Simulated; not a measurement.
Structure optimisation: chromium, fcc

Computed with an electronic-structure code, DFT, revPBE, plane waves (420 eV) with PAW, scalar-relativistic. The PAW files were generated under PBE, with cores re-solved for the functional.

k-point mesh 15×15×15, Fermi-Dirac smearing 0.1 eV, no spin polarisation. Cell and atoms relax.

Starting structure:

```
CELL_PARAMETERS angstrom
0.00000 1.81674 1.81674
1.81674 0.00000 1.81674
1.81674 1.81674 0.00000
ATOMIC_POSITIONS crystal
Cr 0.00000 0.00000 0.00000
```

Problem. The pressure at the start is 1.8 GPa. By how much does the volume change?

Solution. From 11.99 to 12.09 Å³ per atom, 0.8 %. The final cell has a = 3.643 Å.

Problem. How much energy does the relaxation gain?

Solution. 0.5 meV per atom.

Path of the relaxation (the plane waves are chosen anew near the end, which can shift the energy a little):

```json
{"step": "0", "E − E(final) (meV/atom)": "0.54", "V (Å³/atom)": "11.993", "P (GPa)": "1.84", "max force (eV/Å)": "0.000"}
{"step": "1", "E − E(final) (meV/atom)": "0.05", "V (Å³/atom)": "12.073", "P (GPa)": "0.29", "max force (eV/Å)": "0.000"}
{"step": "2", "E − E(final) (meV/atom)": "0.04", "V (Å³/atom)": "12.088", "P (GPa)": "0.00", "max force (eV/Å)": "0.000"}
{"step": "3", "E − E(final) (meV/atom)": "0.00", "V (Å³/atom)": "12.088", "P (GPa)": "0.01", "max force (eV/Å)": "0.000"}
```

Spin polarisation is off here; a magnetic state may lie lower.

The revPBE relaxation behind this took 1.6 s of wall time on 2 threads (processor not recorded). The program was a development build.
